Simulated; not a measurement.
Input

```yaml
crystal:
  lattice:
    - [3.3989439853, 0.0, 0.0]
    - [-1.6994719927, 2.9435718373, 0.0]
    - [0.0, 0.0, 10.9005324439]
  atoms:
    - { symbol: Nd, position: [0.0, 0.0, 1.0], spin: 3.547 }
    - { symbol: Nd, position: [0.0, 0.0, 0.5], spin: 3.547 }
    - { symbol: Nd, position: [0.3333333333, 0.6666666667, 0.75], spin: 3.529 }
    - { symbol: Nd, position: [0.6666666667, 0.3333333333, 0.25], spin: 3.529 }
hamiltonian:
  xc: pbesol
  pseudopotentials:
    kind: paw
    paw:
      Nd: "pseudopotentials/Nd.paw"
basis:
  ecutwfc: 420
  fft_grid_basis: typed
kpoints:
  mp_grid: { grid: [14, 14, 4], shift: [0, 0, 0] }
magnetization:
  spin_polarized: true
scf:
  occupations: { method: fermi_dirac, width: 0.05 }
```

Output

```
Warning: the record states the generating functional pbe (its physics header spells it `PBE`), which answers neither for hamiltonian.xc's functional nor for the pbesol family's — results may be inconsistent (PPs are generated against a specific XC)
band count auto-derived: 59 (N_el = 56.0; filled up to band 28; 43 by the electrons, moments and atoms)
Engine: dft, x86_64-unknown-linux-gnu
Pseudopotentials: kind: paw
Pseudopotential: Nd, paw, valence charge 14, recommended cutoff 420 eV (normal) 
Functional definition: PBEsol
  exchange = pbesol_x
  correlation = pbesol_c
Crystal: 4 atoms, lattice volume = 109.060 Å³
Basis set: ecut = 420 eV, 2137 PW (Γ)
Bands: 59, of which v1, the nominal top of the filled ones, is band 28 counted from 1 (27 counted from 0)
Symmetry: 24 space group operations
Space group: P63/mmc (ITA 194), of the structure as read, at distance tolerance 4.8e-5 Å
Magnetic group: BNS 194.263 (UNI 1493), of the structure as read, at distance tolerance 4.8e-5 Å
k-points: 72 of 784
Non-local potential: Nd, projectors of the file, l = 0: 3, l = 1: 2, l = 2: 2, l = 3: 3
PAW form: soft (Blöchl's): semilocal exchange-correlation on the pseudo side does not see the compensation charge
PAW frozen core: Nd, regenerated for the run's functional, and the local potential with it (the file was generated under x = pbe(κ = 0.804, μ = 0.2195149727645171), c = pbe(β = 0.06672455060314922))
PAW one-centre angular grid: Nd, 590 points (default); XC on 64 Gauss nodes
Initial density: superposition of atomic densities (chi_scale 0.1, normalization cell)
Starting moments: Σ|m| = 14.152 μB on 4 of 4 sites
Initial wavefunctions: pseudopotential atomic-orbital guess
Functional: x = pbesol(κ = 0.804, μ = 0.12345679012345678), c = pbesol(β = 0.046)
iter 1 solved again at ethr=2.26e-3 eV; its pass at ethr=3.10e-3 eV (dr2=1.27e0 eV) is discarded
SCF iter   1: F=—  HF=-28939.853712 eV  |F-HF|=—  |Δ(HF+E_count)|=         —  Δρ=5.52e-2 (↑5.08e-2 ↓5.52e-2)  dr2=1.27e0  dr2_m=2.52e0  M=13.777 μB ∫|m|=13.777 μB  β_m=0.30  ethr=2.26e-3  ⟨swp⟩=1.1  Hψ=38309  notcnv=0
Mixer restart at iter 1: flushing history
spin=Collinear: Kerker preconditioning applied to the charge; magnetization (m = ρ↑ − ρ↓) channel mixes plain (no charge-response kernel on spin).
SCF iter   2: F=—  HF=-28940.605900 eV  |F-HF|=—  |Δ(HF+E_count)|=   7.52e-1  Δρ=3.99e-2 (↑3.82e-2 ↓3.99e-2)  dr2=3.69e-1  dr2_m=1.43e0  M=13.993 μB ∫|m|=13.993 μB  β_m=0.61  ethr=2.26e-3  ⟨swp⟩=2.2  Hψ=14149  notcnv=0
SCF iter   3: F=—  HF=-28941.676270 eV  |F-HF|=—  |Δ(HF+E_count)|=    1.07e0  Δρ=1.17e-2 (↑1.17e-2 ↓5.74e-3)  dr2=1.65e-2  dr2_m=6.83e-2  M=14.458 μB ∫|m|=14.458 μB  β_m=0.77  ethr=6.60e-4  ⟨swp⟩=2.5  Hψ=19463  notcnv=0  defer=127
...
SCF 3 converged in 3 iterations: F = -28942.037079 eV  dr2 = 3.30e-12
SCF converged after 3 iterations
Stability not told: the lowest value that the SCF's own minimisation read on its close, 8.4e-2 (residual 1.9e-3), is positive but too near zero to vouch for directions that it does not look along: no lower mode is shown, and none is ruled out
Magnetization: 15.2110 μB (35.6055 up, 20.3945 down)
Absolute magnetization: 15.2110 μB (∫|ρ↑−ρ↓|, with the PAW one-centre terms)
Spin contamination: 0.0477 ħ² per cell (⟨S²⟩ above its minimum at these occupations)
Per-site moments (μB) at R_I (Å): [(3.5461839087295615, 1.3852441911702216), (3.546183908729564, 1.3852441911702218), (3.5187420430628125, 1.3852441911702216), (3.5187420430628125, 1.3852441911702218)]
Free energy (F): -28942.037079 eV
Harris-Foulkes:  -28942.037079 eV  (|F-HF|=1.09e-11)
Internal energy: -28941.881662 eV  (E = F + TS)
E sigma→0 (E₀):  -28941.959371 eV
Entropy (-TS):   -0.155416 eV (-38.854 meV/atom)
Fermi energy:    15.264604 eV
--- Per-component energies (eV) ---
  E_band       = 123.998435
  E_kinetic    = 1454.031036
  E_local      = -2455.880904  (includes V_loc(G=0)·N_el)
  E_nonlocal   = 207.377225
  E_hartree    = 1004.228270
  E_xc         = -894.760156
  E_vxc        = -972.298349  (∫ρ·V_xc dr)
  E_paw        = -22841.933341  (= ΣΔE_a)
  E_vpaw       = -117.687126  (= ΣTr[D̂ρ^β])
  E_aug_tail   = -0.000000  (compensation charges beyond the density's cutoff)
  E_ewald      = -5416.416519
  E_core_change = 1.472728  (= ΣΔE_core)
  E_smearing   = -0.155416  (= −TS)
  E_closure    = 0.000000  (closes the sum)
  Σ components = -28942.037079   (vs F -28942.037079, Δ=0.00e0)
--- Band table (eV; the first three rows and the last of 176) ---
  k-point 0 ↑: bands = ["-22.0854", "-21.9176", "-21.9004", "-21.7238", "-4.3630", "-3.3324", "-3.3120", "-2.4574", "-2.4574", "-2.3188", "-2.3188", "-2.2970", "-2.2970", "-2.1529", "-2.1529", "-2.0940", "11.4082", "12.9180", "13.0126", "13.0321", "14.8746", "14.9509", "14.9509", "14.9566", "15.0030", "15.0030", "15.0172", "15.0621", "15.0621", "15.0783", "15.1188", "15.1321", "15.1441", "15.1441", "15.2993", "15.3555", "15.3555", "15.3709", "15.3709", "15.3747", "15.4005", "15.4249", "15.4464", "15.5331", "15.5331", "15.6129", "15.6129", "15.6563", "16.7018", "16.7018", "16.7785", "16.7785", "16.9597", "17.0202", "17.2276", "17.5345", "17.5345", "17.6879", "17.6879"]
  k-point 1 ↑: bands = ["-22.0723", "-21.9779", "-21.8388", "-21.7382", "-4.2884", "-3.7375", "-2.8803", "-2.4463", "-2.4463", "-2.3666", "-2.3666", "-2.2484", "-2.2484", "-2.1969", "-2.1648", "-2.1648", "11.5737", "12.5950", "12.9555", "13.1262", "14.8912", "14.9355", "14.9427", "14.9553", "14.9553", "14.9888", "14.9888", "15.0800", "15.0800", "15.0809", "15.1341", "15.1341", "15.1661", "15.2025", "15.3329", "15.3637", "15.3637", "15.3719", "15.4067", "15.4067", "15.4210", "15.4254", "15.4666", "15.4993", "15.4993", "15.5755", "15.5755", "15.6381", "16.7919", "16.7919", "16.8757", "16.8757", "16.9086", "17.1606", "17.4083", "17.4083", "17.4096", "17.5505", "17.5505"]
  k-point 2 ↑: bands = ["-22.0347", "-22.0347", "-21.7789", "-21.7789", "-4.0723", "-4.0723", "-2.4802", "-2.4802", "-2.4145", "-2.4145", "-2.4145", "-2.4145", "-2.1986", "-2.1986", "-2.1986", "-2.1986", "12.0212", "12.0212", "13.0491", "13.0491", "14.9009", "14.9009", "14.9686", "14.9686", "14.9686", "14.9686", "15.0101", "15.0101", "15.1096", "15.1096", "15.1096", "15.1096", "15.2033", "15.2033", "15.3630", "15.3630", "15.4103", "15.4103", "15.4103", "15.4103", "15.4273", "15.4273", "15.4997", "15.4997", "15.4997", "15.4997", "15.5730", "15.5730", "16.9697", "16.9697", "16.9697", "16.9697", "17.0137", "17.0137", "17.3092", "17.3092", "17.3092", "17.3092", "18.1402"]
  k-point 87 ↓: bands = ["-20.1006", "-20.0928", "-20.0755", "-20.0681", "-2.7289", "-2.6825", "-2.5838", "-2.4524", "-2.3012", "-2.2960", "-2.0516", "-1.9171", "-1.6492", "-1.4034", "-1.3591", "-1.2447", "14.3461", "14.4504", "15.2190", "15.3441", "15.6684", "15.9415", "16.0343", "16.3290", "16.7125", "16.8390", "16.9696", "16.9840", "17.2484", "17.2521", "17.2947", "17.3154", "17.3260", "17.3775", "17.4839", "17.4907", "17.5086", "17.5218", "17.5352", "17.5473", "17.5587", "17.5640", "17.6289", "17.6501", "17.6713", "17.6950", "17.7239", "17.7376", "17.7506", "17.7939", "17.8540", "17.8818", "18.1962", "18.2331", "18.4533", "18.6112", "19.6620", "19.8626", "20.8525"]
```

Open f shells have many self-consistent states, so the state found may not be the lowest.

Time and hardware: the run behind this (4 atoms in its input) needed 2 min on 4 threads (processor not recorded). The program was a development build.
